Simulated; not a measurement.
The calculation used DFT PBE, scalar-relativistic, plane waves, PAW. All cells share a 420 eV cutoff and Γ-centred k meshes spaced at most about 0.3 Å⁻¹ (about 0.25 or finer for metals, 2π included). No spin polarisation.

Temperature and zero-point effects are left out.

Compare these two cells of LaAl3N2, each relaxed at this level.

A. Space group Immm (No. 71), orthorhombic, a = 3.304 Å, b = 4.820 Å, c = 11.943 Å. Around La lie 2 N at 2.47 Å, 4 Al at 2.92 Å, 2 La at 3.30 Å and 4 Al at 3.53 Å; Al on a site of symmetry mm2 has 2 N at 1.89 Å, 2 N at 2.41 Å, 6 Al at 3.04–3.06 Å, 2 Al at 3.30 Å and 2 La at 3.53 Å; Al on a site of symmetry mmm is surrounded by 4 La at 2.92 Å, 4 Al at 3.06 Å, 2 Al at 3.30 Å and 2 N at 3.50 Å; N has 2 Al at 1.89 Å, 2 Al at 2.41 Å, 1 La at 2.47 Å, 4 N at 3.10 Å, 2 N at 3.30 Å and 1 Al at 3.50 Å.

B. Space group Cm (No. 8), monoclinic, a = 8.881 Å, b = 4.076 Å, c = 6.462 Å, β = 121.1°. La is surrounded by 1 N at 2.51 Å, 1 N at 2.71 Å, 10 Al at 3.19–3.58 Å, 2 N at 3.64 Å, 4 N at 4.03–4.13 Å, 2 La at 4.08 Å and 1 Al at 4.08 Å; Al on its first site is surrounded by 2 N at 1.87–1.95 Å, 5 Al at 2.69–2.74 Å, 3 La at 3.29–3.45 Å and 2 N at 3.37 Å; Al on its second site is surrounded by 1 N at 1.92 Å, 2 N at 2.04 Å, 2 Al at 2.74 Å, 3 Al at 2.91–2.98 Å, 3 La at 3.33–3.38 Å and 1 La at 3.58 Å; around Al on its third site lie 3 N at 1.99–2.05 Å, 3 Al at 2.69–2.74 Å, 3 Al at 2.91–2.98 Å and 3 La at 3.19–3.29 Å; around N on its first site lie 2 Al at 1.87–1.92 Å, 2 Al at 2.05 Å and 1 La at 2.71 Å; 1 more site not described.

Question: Which form is favoured at zero pressure, and by what margin per atom?

Answer: B is lower, by 87 meV/atom. A has space group Immm (No. 71), 15.8 Å³/atom and no gap on its mesh; B has space group Cm (No. 8), 16.7 Å³/atom and no gap. Counting N atoms around Al and La (those within 1.25 times the shortest such distance or 1.15 times the sum of covalent radii, 1.27 where that leaves under three; a plus sign parts nearer from farther groups; the shortest distance is added where it exceeds 1.18 times the sum of covalent radii; a slash parts the counts of unlike sites), A has La 2, Al 2+2/2+8 from 3.5 Å and B has La 2, Al 2/3. The lower one is the more open, so pressure narrows the difference. Both come from invented guesses. The lowest form computed isn't among them: it has space group P3m1 (No. 156), 15.1 Å³/atom and lies 217 meV/atom below the best shown.

Cells relaxed within their symmetry can be saddle points. Some types were kept out of the candidates beforehand, so the set may lack a known form.
